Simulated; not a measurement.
All numbers below come from an electronic-structure code, DFT PBE, scalar-relativistic, plane waves, PAW. Settings: cutoff 420 eV, Γ-centred meshes spaced at most about 0.3 Å⁻¹, and about 0.25 Å⁻¹ or finer for metals (2π included), Gaussian smearing. Spin is collinear in cells that carry moments; the others ran without spin or lost their moments.

All energies are static (0 K, no zero-point motion).

Question: Order these relaxed structures of Mn₃AlN₄ by energy, lowest first, with the energy over the lowest of them.
A.
(no moments)
Space group I-42m (No. 121). a = 4.306 Å, b = 4.306 Å, c = 8.580 Å, α = 90.00°, β = 90.00°, γ = 90.00°
```csv
atom,site,symmetry,x,y,z
Mn,4d,-4..,0.5000,0.0000,0.2500
Mn,2b,-42m,0.5000,0.5000,0.0000
Al,2a,-42m,0.0000,0.0000,0.0000
N,8i,..m,0.7455,0.2545,0.1277
```

B.
(no moments)
Space group P-43m (No. 215). a = 4.298 Å, b = 4.298 Å, c = 4.298 Å, α = 90.00°, β = 90.00°, γ = 90.00°
```json
{"atom": "Mn", "site": "3d", "symmetry": "-42.m", "x": "0.0000", "y": "0.0000", "z": "0.5000"}
{"atom": "Al", "site": "1b", "symmetry": "-43m", "x": "0.5000", "y": "0.5000", "z": "0.5000"}
{"atom": "N", "site": "4e", "symmetry": ".3m", "x": "0.7563", "y": "0.7563", "z": "0.2437"}
```

C.
(parallel moments up to 2.7 μB)
Space group Pm-3m (No. 221). a = 4.126 Å, b = 4.126 Å, c = 4.126 Å, α = 90.00°, β = 90.00°, γ = 90.00°
```json
{"atom": "Al", "site": "1a", "symmetry": "m-3m", "x": "0.0000", "y": "0.0000", "z": "0.0000"}
{"atom": "Mn", "site": "3c", "symmetry": "4/mm.m", "x": "0.0000", "y": "0.5000", "z": "0.5000"}
{"atom": "N", "site": "3d", "symmetry": "4/mm.m", "x": "0.5000", "y": "0.0000", "z": "0.0000"}
{"atom": "N", "site": "1b", "symmetry": "m-3m", "x": "0.5000", "y": "0.5000", "z": "0.5000"}
```

D.
(parallel moments up to 2.5 μB)
Space group P4/mmm (No. 123). a = 2.897 Å, b = 2.897 Å, c = 8.221 Å, α = 90.00°, β = 90.00°, γ = 90.00°
```
atom  site  symmetry       x       y       z
  Al    1a     4/mmm  0.0000  0.0000  0.0000
  Mn    2h       4mm  0.5000  0.5000  0.7419
  Mn    1b     4/mmm  0.0000  0.0000  0.5000
   N    2g       4mm  0.0000  0.0000  0.2469
   N    1c     4/mmm  0.5000  0.5000  0.0000
   N    1d     4/mmm  0.5000  0.5000  0.5000
```

Answer: D (0 meV/atom), C (14 meV/atom), B (25 meV/atom), A (44 meV/atom). Counting N atoms around Al and Mn (those within 1.25 times the shortest such distance or 1.15 times the sum of covalent radii, 1.27 where that leaves under three): D has Mn 6, Al 6; C has Mn 6, Al 6; B has Mn 4, Al 4; A has Mn 4, Al 4. All come from invented guesses. The lowest form computed is the arrangement of A with opposed, unequal moments (Mn +1.9, Mn -2.3 μB) (I-42m), 64 meV/atom below it.

For metals, differences of a few meV/atom aren't resolved. A magnetic state wasn't ruled out in cells without spin, among them P-43m. The magnetic state reached may not be the lowest. Cells relaxed within their symmetry can be saddle points. Some structure types and database cells were kept out of the candidates from the start, so a known form may be missing.
